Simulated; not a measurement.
Pressure against volume in Al₅As

The cell was found from a proposed guess, not taken from experiment.

The calculation used DFT PBE, scalar-relativistic, plane waves, PAW. Plane waves to 420 eV, an 8×8×4 mesh through Γ for the 12-atom cell and 0.10 eV Gaussian smearing; no spin polarisation.

```xyz
12
Lattice="3.9970 0.0000 0.0000 0.0000 4.0344 0.0000 0.0000 0.0000 14.3695" Properties=species:S:1:pos:R:3 pbc="T T T"
Al    0.0000    2.0172    4.5676
Al    1.9985    0.0000    1.6036
Al    1.9985    0.0000   12.4277
Al    0.0000    2.0172   12.6837
Al    0.0000    0.0000    6.3970
Al    1.9985    0.0000    8.4794
Al    1.9985    2.0172    6.5570
Al    0.0000    2.0172    8.5460
Al    0.0000    0.0000   10.4905
Al    1.9985    2.0172   10.6233
As    1.9985    2.0172    3.0263
As    0.0000    0.0000    0.0389
```

The cell was set to several volumes, with shape and atoms relaxed at each where symmetry leaves them free. Pressure is positive in compression, and energies count from the lowest row. No row has a gap on its mesh.

```tsv
row	V (Å³/atom)	P (GPa)	ΔE (meV/atom)
1	16.993	11.42	73.3
2	17.572	7.81	38.7
3	18.151	?	?
4	18.731	2.17	3.8
5	19.310	-0.01	0.0
6	19.889	-1.85	3.4
7	20.469	-3.41	13.0
8	21.241	-5.13	33.7
```

Question: Find B = −V·ΔP/ΔV from rows 4 and 6 and from rows 1 and 2, and from the two its slope B′ and its value B0 at zero pressure.

Answer: Rows 4 and 6 give −(18.731 + 19.889)/2 × (-1.85 − (2.17))/(19.889 − 18.731) = 67.0 GPa at a mean pressure of 0.16 GPa. Rows 1 and 2 give −(16.993 + 17.572)/2 × (7.81 − (11.42))/(17.572 − 16.993) = 107.8 GPa at a mean pressure of 9.62 GPa. So B′ = (107.8 − 67.0)/(9.62 − (0.16)) = 4.31 and B0 = 67.0 − 4.31 × (0.16) = 66.3 GPa. A third-order Birch–Murnaghan fit to all the energies gives B0 = 66.7 GPa and B′ = 4.6.

Question: Estimate the pressure and energy of row 3.

Answer: From row 5, V0 = 19.310 × (1 + (-0.01)/66.3) = 19.307 Å³/atom. Murnaghan's form P = (B0/B′)·[(V0/V)^B′ − 1] gives (66.3/4.31) × [(19.307/18.151)^4.31 − 1] = 4.69 GPa; the computed pressure is 4.76 GPa, so the estimate is off by -0.07 GPa. The work of compression from row 4, with the mean of the two pressures, gives ΔE = 3.8 + (4.69 + 2.17)/2 × (18.731 − 18.151)/160.2 × 1000 = 16.2 meV/atom (1 eV/Å³ = 160.2 GPa); the computed value is 16.2 meV/atom.

All volumes keep the k mesh of the relaxed cell. A later test with randomly moved atoms came back to the same energy, though modes that don't fit the test's cell weren't probed.

Wall time of the runs with 12 atoms in the input, where recorded: PBE fixed-volume relaxation (7 runs), 6.3 to 7.4 min each; PBE cell relaxation (2 runs), 3.8 to 16 min each. They ran on one thread of Intel Xeon at 2.5 GHz (Skylake/Cascade Lake). Launch command: `dft run input.yaml --threads 1 --pin off --max-ram 2560MiB --backend cpu --events-out ev --progress --plain --runs-dir out`. Each time covers all that its run computed. The hosts were shared with other jobs. The program was a development build.
